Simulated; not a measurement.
Calculated 139La NMR of the central transition for LaScO3

Cell: a structure deposited in the COD, its atoms then relaxed with PBE in this cell.

```cif
data_LaScO3
_symmetry_space_group_name_H-M 'Pnma'
_symmetry_Int_Tables_number 62
_cell_length_a 5.7907
_cell_length_b 8.0945
_cell_length_c 5.6803
_cell_angle_alpha 90.000
_cell_angle_beta 90.000
_cell_angle_gamma 90.000
loop_
_atom_site_label
_atom_site_type_symbol
_atom_site_symmetry_multiplicity
_atom_site_Wyckoff_symbol
_atom_site_fract_x
_atom_site_fract_y
_atom_site_fract_z
La La 4 c 0.9553 0.2500 0.0110
Sc Sc 4 b 0.5000 0.0000 0.0000
O9 O 8 d 0.2967 0.9468 0.7035
O17 O 4 c 0.5336 0.2500 0.8997
```

One atom of each set is listed.

Level of theory: DFT, r2SCAN, plane waves and PAW, scalar-relativistic, 500 eV cutoff, Γ-centred 4×3×4 k-points, Fermi–Dirac smearing 0.02 eV.

139La has I = 7/2 and Q = 206.0 mb (Pyykkö 2018); at 11.7 T its Larmor frequency is ν₀ = 70.9 MHz (from the bare nuclear moment; shielding lowers the observed one by a per cent or two). Only the quadrupole interaction is simulated: positions count from each site's isotropic chemical shift, and shift anisotropy, dipolar and J coupling are left out.

Problem. What does the 139La spectrum (static powder) show for each site?

Solution. 

```csv
site,first shell,C_Q (MHz),η,P_Q (MHz),δ_QIS (ppm),breadth (kHz)
La,8 O at 2.38–2.89 Å,-65.6,0.04,65.6,-2182,832
```

δ_QIS = −(ν_Q²/30ν₀²)[I(I+1) − 3/4](1 + η²/3) × 10⁶ ppm with ν_Q = 3|C_Q|/[2I(2I−1)]; it falls as 1/B₀² in ppm, and the breadth as 1/B₀ in kHz.

Without spin–orbit coupling (the program notes it for La) the gradients can shift by some per cent, and by up to a factor of two, as the program warns.

Hardware: 1 thread of Intel Xeon 6975P-C (Granite Rapids) (x86_64; 44 cores open to the job, memory cap 3.0 GiB, no GPU), a shared host with a load of 0.3 a core. Wall time 50 s, CPU time 50 s, peak memory 1.3 GiB.
